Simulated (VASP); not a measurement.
Here is a VASP 6.6.1 calculation.

File INCAR:

```
PREC     = Accurate       # precision mode
ENCUT    = 520            # plane-wave cutoff, eV
EDIFF    = 1E-6           # SCF threshold, eV
ISMEAR   = 0              # smearing method
SIGMA    = 0.01           # smearing width, eV
LREAL    = False          # projectors in reciprocal space
LASPH    = True           # aspherical terms in the spheres
NELM     = 150            # most SCF steps
ALGO     = Normal         # electronic algorithm
ISIF     = 2              # what is computed and relaxed
LWAVE    = False          # write WAVECAR
LCHARG   = True           # write CHGCAR
MAGMOM   = 0 0 1 0 0 1    # initial moments
LORBIT   = 11             # projections on sites
LSORBIT  = True           # spin-orbit coupling
GGA_COMPAT= False        
LORBMOM  = True         
GGA      = PE             # functional
LVHAR    = True         
NBANDS   = 40             # bands
```

Contents of KPOINTS:

```
regular mesh
0
Gamma
  1 1 1
```

File POSCAR:

```
Pb
1.0
    9.0000000000      0.0000000000      0.0000000000
    0.0000000000      9.0000000000      0.0000000000
    0.0000000000      0.0000000000     11.9400000000
Pb
2
Direct
    0.5000000000      0.5000000000      0.6234581200
    0.5000000000      0.5000000000      0.3768844200
```

Potentials or basis: VASP PAW PBE potentials, release 64 (Pb_d).

The run is started by

```bash
$ cat potpaw_PBE.64/Pb_d/POTCAR > POTCAR
$ mpirun -np 1 vasp_ncl > vasp.out
```

(1) Predict the largest force.

(2) What does it give for the net moment?

Results:

(1) 0.117 eV/Å.

(2) 0.00 μB per cell.

The PBE single point with spin-orbit coupling behind this (2 atoms in its input) took 5.4 min of wall time on one MPI rank of Intel Xeon Platinum 8375C (Ice Lake). The host was shared with other jobs.
